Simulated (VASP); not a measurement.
# MgO: convergence, elastic tensor from stress against strain

MgO, Fm-3m (no. 225), 2 atoms in the cell. R2SCAN, elastic tensor from stress against strain; PAW potentials Mg, O (PBE set). VASP 6.6.1.

Wanted: bulk modulus within 1.5 %; shear modulus within 3 %.

Geometry: relaxed with this functional.

The series start from Plane-wave cutoff (eV): 600; k mesh: 10x10x10; Strain step: 0.005; SCF threshold (eV): 1e-7; Ions under strain: relaxed at each strain. Each series keeps the choices made before it, and each single choice may use up half of a tolerance. Times cover all steps of a run.

## Plane-wave cutoff (eV)

| Plane-wave cutoff (eV) | Bulk modulus (GPa) | Shear modulus (GPa) | Time (s) |
|---|---|---|---|
| 400 | 168.4 | 140.1 | 114 |
| 460 | 171.6 | 138.6 | 115 |
| 520 | 171.9 | 138.8 | 111 |
| 600 | 171.5 | 138.7 | 105 |
| 720 (reference) | 171.6 | 138.7 | 202 |

Chosen: 460, the loosest value from which every tighter one stays within half of the tolerance.

## k mesh

| k mesh | Bulk modulus (GPa) | Shear modulus (GPa) | Time (s) |
|---|---|---|---|
| 6x6x6 | 170.5 | 137.2 | 56 |
| 8x8x8 | 172.4 | 139 | 74 |
| 10x10x10 | 171.6 | 138.6 | 115 |
| 12x12x12 | 171.4 | 138.7 | 139 |
| 16x16x16 (reference) | 171.4 | 138.6 | 259 |

Chosen: 6x6x6.

## Strain step

| Strain step | Bulk modulus (GPa) | Shear modulus (GPa) | Time (s) |
|---|---|---|---|
| 0.005 | 170.5 | 137.2 | 56 |
| 0.0025 | 169.7 | 137.7 | 57 |
| 0.01 | 171.2 | 138.3 | 56 |
| 0.02 | 172.1 | 139.3 | 56 |
| 0.04 | 175.5 | 141.6 | 55 |

Chosen: 0.005; no other choice that stays within half of the tolerance saves 30 % of the time.

## SCF threshold (eV)

| SCF threshold (eV) | Bulk modulus (GPa) | Shear modulus (GPa) | Time (s) |
|---|---|---|---|
| 0.0001 | 171.8 | 137.1 | 36 |
| 1e-5 | 181.3 | 137.2 | 45 |
| 1e-6 | 170.5 | 137.2 | 50 |
| 1e-7 | 170.5 | 137.2 | 56 |
| 1e-8 (reference) | 170.5 | 137.2 | 63 |

Chosen: 1e-6.

## Ions under strain

| Ions under strain | Bulk modulus (GPa) | Shear modulus (GPa) | Time (s) |
|---|---|---|---|
| relaxed at each strain | 170.5 | 137.2 | 50 |
| clamped | 170.5 | 137.2 | 50 |

Chosen: relaxed at each strain.

## All choices together

| Input | Bulk modulus (GPa) | Shear modulus (GPa) | Time (s) |
|---|---|---|---|
| program defaults, k mesh 6x6x6 (naive) | 31.84 | 137.9 | 9.9 |
| chosen settings | 170.5 | 137.2 | 50 |
| reference settings throughout | 171.5 | 138.7 | 613 |

The tolerance is met.

## The input

INCAR:
```
SYSTEM = MgO
PREC     = Accurate       ! precision mode
ENCUT    = 460            ! plane-wave cutoff, eV
EDIFF    = 1E-6           ! SCF threshold, eV
ISMEAR   = 0              ! smearing method
SIGMA    = 0.02           ! smearing width, eV
LREAL    = .FALSE.        ! projectors in reciprocal space
LASPH    = .TRUE.         ! aspherical terms in the spheres
ALGO     = Normal         ! electronic algorithm
NELM     = 120            ! most SCF steps
LWAVE    = .FALSE.        ! write WAVECAR
LCHARG   = .FALSE.        ! write CHGCAR
METAGGA  = R2SCAN         ! meta-GGA
LMIXTAU  = .TRUE.       
ISIF     = 2              ! what is computed and relaxed
KPAR     = 4            
IBRION   = 2              ! ionic algorithm
NSW      = 30             ! ionic steps
EDIFFG   = -0.002         ! ionic threshold
```

KPOINTS:
```
Automatic mesh
0
Gamma
  6 6 6
  0 0 0
```

POSCAR.step1:
```
MgO
 1.0000000000000000
     0.0000000000000000    2.0965814179360645    2.0965814179360645
     2.0860985108463841    0.0000000000000000    2.0965814179360645
     2.0860985108463841    2.0965814179360645    0.0000000000000000
 Mg  O
   1   1
Direct
  0.0000000000000000  0.0000000000000000  0.0000000000000000
  0.5000000000000000  0.5000000000000000  0.5000000000000000
```

POSCAR.step2:
```
MgO
 1.0000000000000000
     0.0000000000000000    2.0965814179360645    2.0965814179360645
     2.1070643250257444    0.0000000000000000    2.0965814179360645
     2.1070643250257444    2.0965814179360645    0.0000000000000000
 Mg  O
   1   1
Direct
  0.0000000000000000  0.0000000000000000 -0.0000000000000000
  0.5000000000000002  0.5000000000000000  0.4999999999999998
```

POSCAR.step3:
```
MgO
 1.0000000000000000
     0.0000000000000000    2.0913399643912243    2.0913399643912243
     2.0965814179360645   -0.0052414535448402    2.0965814179360645
     2.0965814179360645    2.0965814179360645   -0.0052414535448402
 Mg  O
   1   1
Direct
  0.0000000000000000  0.0000000000000000  0.0000000000000000
  0.5000000000000000  0.5000000000000000  0.5000000000000000
```

POSCAR.step4:
```
MgO
 1.0000000000000000
     0.0000000000000000    2.1018228714809046    2.1018228714809046
     2.0965814179360645    0.0052414535448402    2.0965814179360645
     2.0965814179360645    2.0965814179360645    0.0052414535448402
 Mg  O
   1   1
Direct
  0.0000000000000000  0.0000000000000000 -0.0000000000000000
  0.5000000000000000  0.5000000000000000  0.5000000000000000
```

Commands (each step's output is kept before the next begins):
```
cat potpaw_PBE.64/Mg/POTCAR potpaw_PBE.64/O/POTCAR > POTCAR
cp POSCAR.step1 POSCAR
mpirun -np 4 vasp_std > vasp.out
rm WAVECAR CHG
cp POSCAR.step2 POSCAR
mpirun -np 4 vasp_std > vasp.out
rm WAVECAR CHG
cp POSCAR.step3 POSCAR
mpirun -np 4 vasp_std > vasp.out
rm WAVECAR CHG
cp POSCAR.step4 POSCAR
mpirun -np 4 vasp_std > vasp.out
```

Limits: the cell was relaxed beforehand at a higher cutoff and on a dense mesh; whether these settings would do for relaxing it wasn't tried.

The chosen input took VASP 6.6.1 50 s on 4 cores (Intel Xeon Platinum 8259CL @ 2.50GHz (Skylake/Cascade Lake)), a shared host.

## An input that fails: a tiny strain at low precision (with PREC = Low)

It runs to its end, but against the unchanged starting input it is off by 4.2 % in the bulk modulus, 0.25 % in the shear modulus.

Strain step: 0.005 becomes 0.0001.

Changes against the starting input:
```
(all steps)
- PREC = Accurate
- EDIFF = 1e-07
+ PREC = Low
+ EDIFF = 0.0001
(POSCAR.step1)
-     2.0860985108463841    0.0000000000000000    2.0965814179360645
-     2.0860985108463841    2.0965814179360645    0.0000000000000000
+     2.0963717597942710    0.0000000000000000    2.0965814179360645
+     2.0963717597942710    2.0965814179360645    0.0000000000000000
(POSCAR.step2)
-     2.1070643250257444    0.0000000000000000    2.0965814179360645
-     2.1070643250257444    2.0965814179360645    0.0000000000000000
+     2.0967910760778579    0.0000000000000000    2.0965814179360645
+     2.0967910760778579    2.0965814179360645    0.0000000000000000
-  0.5000000000000002  0.5000000000000000  0.4999999999999998
+  0.5000000000000000  0.4999999999999998  0.5000000000000000
(POSCAR.step3)
-     0.0000000000000000    2.0913399643912243    2.0913399643912243
-     2.0965814179360645   -0.0052414535448402    2.0965814179360645
-     2.0965814179360645    2.0965814179360645   -0.0052414535448402
+     0.0000000000000000    2.0964765888651677    2.0964765888651677
+     2.0965814179360645   -0.0001048290708968    2.0965814179360645
+     2.0965814179360645    2.0965814179360645   -0.0001048290708968
(POSCAR.step4)
-     0.0000000000000000    2.1018228714809046    2.1018228714809046
-     2.0965814179360645    0.0052414535448402    2.0965814179360645
-     2.0965814179360645    2.0965814179360645    0.0052414535448402
+     0.0000000000000000    2.0966862470069612    2.0966862470069612
+     2.0965814179360645    0.0001048290708968    2.0965814179360645
+     2.0965814179360645    2.0965814179360645    0.0001048290708968
```
